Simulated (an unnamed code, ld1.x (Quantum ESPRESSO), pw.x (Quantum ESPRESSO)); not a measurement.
## Ti: does the PAW potential hold in the solid?

ld1.x (Quantum ESPRESSO) 7.5 input, shortened:

```
&input
   title='Ti', zed=22., rel=1, dft='PBE', iswitch=3,
   config='[Ar] 3d2.5 4s1.5 4p0'
 /
 &inputp
   pseudotype=3, lpaw=.true., tm=.true., lloc=-1, rcloc=2.15,
   nlcc=.true., new_core_ps=.true.,
   which_augfun='PSQ', rmatch_augfun_nc=.true.
 /
6
3S  1  0   2.00   0.00  1.35  1.45  0.0
4S  2  0   1.50   0.00  1.35  1.45  0.0
3P  2  1   6.00   0.00  1.76  1.86  0.0
4P  3  1   0.00   0.00  1.76  1.86  0.0
3D  3  2   2.50   0.00  1.25  1.35  0.0
3D  3  2   0.00   1.80  1.25  1.35  0.0
 &test
   configts(1)='3s2 3p6 3d2.5 4s1.5 4p0'
 /
```

Crystal test: fcc Ti in pw.x 7.5, no spin, 14³ k-points, Fermi–Dirac smearing 0.01 Ry, cutoffs 100/800 Ry. The reference is all-electron LAPW (unnamed code) with the same functional, mesh and smearing; V0 and B0 come from Birch–Murnaghan fits to the pressures at five volumes. Errors are pseudo minus all-electron; Δ is the rms difference of the E(V) curves that follow from these fits, minima aligned, over ±6 % about the mean V0. Mesh and smearing are coarse, so the numbers serve the comparison and aren't converged zero-temperature values; the lattice is a test structure that the element need not adopt.

```csv
V (Å³/atom),P all-electron (GPa),P pseudo (GPa)
16.608,5.83,6.10
17.045,2.70,2.94
17.482,-0.10,0.11
17.919,-2.60,-2.39
18.356,-4.83,-4.67
```

All-electron: a0 = 4.119 Å (V0 = 17.47 Å³/atom), B0 = 106.1 GPa.

Pseudopotential: mean pressure error (GPa): +0.22; a0 (Å): 4.121; a0 error (%): +0.07; B0 error (%): +0.2; Δ (meV/atom): 0.8.

Problem. At the middle volume, how do free energy and pressure move when the wave cutoff is lowered (ecutrho held at 800 Ry)?

Solution.

```json
{"cutoff (Ry)": "45", "shift of F (meV/atom)": "+218.1", "shift of P (GPa)": "-11.67"}
{"cutoff (Ry)": "60", "shift of F (meV/atom)": "+17.6", "shift of P (GPa)": "-0.30"}
{"cutoff (Ry)": "80", "shift of F (meV/atom)": "+7.8", "shift of P (GPa)": "-0.26"}
```

The run at the middle volume (104 k-points, 11 iterations) took about 43 s on one core of a shared host (Neoverse-V2, 96 threads, 742 GiB, load 35).
